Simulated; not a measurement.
# Relaxing Nb₃H

Method: DFT PBE, scalar-relativistic, plane waves, PAW. Cutoff 420 eV, Γ-centred k mesh, Gaussian smearing, no spin polarisation in the final step.

Nb₃H was placed on the A15 structure type (Pm-3n, No. 223), with H in place of Si, Nb in place of Cr, at a guessed volume.

```yaml
crystal:
  lattice:
    - [4.80906, 0.00000, 0.00000]
    - [0.00000, 4.80906, 0.00000]
    - [0.00000, 0.00000, 4.80906]
  atoms:
    - { symbol: Nb, position: [0.00000, 0.50000, 0.25000] }
    - { symbol: Nb, position: [0.00000, 0.50000, 0.75000] }
    - { symbol: Nb, position: [0.25000, 0.00000, 0.50000] }
    - { symbol: Nb, position: [0.75000, 0.00000, 0.50000] }
    - { symbol: Nb, position: [0.50000, 0.75000, 0.00000] }
    - { symbol: Nb, position: [0.50000, 0.25000, 0.00000] }
    - { symbol: H, position: [0.00000, 0.00000, 0.00000] }
    - { symbol: H, position: [0.50000, 0.50000, 0.50000] }
```

Cell and atoms relax at zero pressure; the relaxation can't lower the symmetry of the start. After a coarse first stage the cell is made exact in the group found at 0.06 Å.

Energies over the elements count from the elements' standard structures at the same level (H₂ as a molecule), with no empirical corrections.

(1) Which crystal results?

(2) What are its volume, energy, density and gap?

Answers

(1) It keeps Pm-3n (No. 223). The result has the A15 structure. Conventional cell: a = 4.995 Å. Nb is coordinated by 2 Nb at 2.50 Å, 4 H at 2.79 Å and 8 Nb at 3.06 Å; around H lie 12 Nb at 2.79 Å.

Space group Pm-3n (No. 223). a = 4.995 Å, b = 4.995 Å, c = 4.995 Å, α = 90.00°, β = 90.00°, γ = 90.00°
| atom | site | symmetry | x | y | z |
| --- | --- | --- | --- | --- | --- |
| Nb | 6c | -4m.2 | 0.0000 | 0.5000 | 0.2500 |
| H | 2a | m-3. | 0.0000 | 0.0000 | 0.0000 |

(2) The volume per atom is 15.58 Å³. The density is 7.45 g/cm³, the energy over the elements is 0.75 eV/atom and the gap on the 8×8×8 mesh is 0 eV (a metal).

The final run used a 8×8×8 mesh on its 8-atom cell and 0.10 eV smearing. The k mesh leaves about 4 meV/atom of noise in metals. A later test with randomly moved atoms lowered the energy by 852 meV/atom on a coarse mesh, so it isn't stable against such moves and is likely a saddle point held by symmetry.

Cost: 6 runs of about 13 core-minutes in all, on Intel Xeon 6975P-C (Granite Rapids) (shared hosts).